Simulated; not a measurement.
# AgF (CsCl type): the cost of one run

Method: DFT, r2SCAN, PAW with the program's default frozen-core files, scalar-relativistic.

### 1 The structure to begin with

The structure is cubic, space group Pm-3m (No. 221). Conventional cell: a = 2.950 Å, b = 2.950 Å, c = 2.950 Å, α = 90.00°, β = 90.00°, γ = 90.00°. Ag (site symmetry m-3m) has 8 F at 2.56 Å as nearest neighbours. Around F (site symmetry m-3m) lie 8 Ag at 2.56 Å.

As a file:

```
CELL_PARAMETERS angstrom
2.95030 0.00000 0.00000
0.00000 2.95030 0.00000
0.00000 0.00000 2.95030
ATOMIC_POSITIONS crystal
Ag 0.00000 0.00000 0.00000
F 0.50000 0.50000 0.50000
```

Atoms are numbered in the order of the input: Ag1, F2.

### 2 Cell relaxed at zero pressure, PAW

input.yaml

```yaml
crystal:
  lattice:
    - [2.9502979576, 0.0, 0.0]
    - [0.0, 2.9502979576, 0.0]
    - [0.0, 0.0, 2.9502979576]
  atoms:
    - { symbol: Ag, position: [0.0, 0.0, 0.0] }
    - { symbol: F, position: [0.5, 0.5, 0.5] }
kpoints:
  mp_grid: { grid: [13, 13, 13] }
scf:
  occupations: { method: fermi_dirac, width: 0.05 }
hamiltonian:
  xc: r2scan
  pseudopotentials: { kind: paw }
output:
  forces: true
  stress: true
relax:
  f_tol: 0.005
  max_steps: 40
  cell: {}
```

The run is started by

```sh
$ dft run input.yaml --threads 2 --pin off --max-ram 5120MiB --backend cpu --events-out ev --progress --plain --runs-dir out
```

What time and memory should one allow on 2 threads of Arm Neoverse V1, shared host?

About 10 s, with a peak of 0.39 GiB.
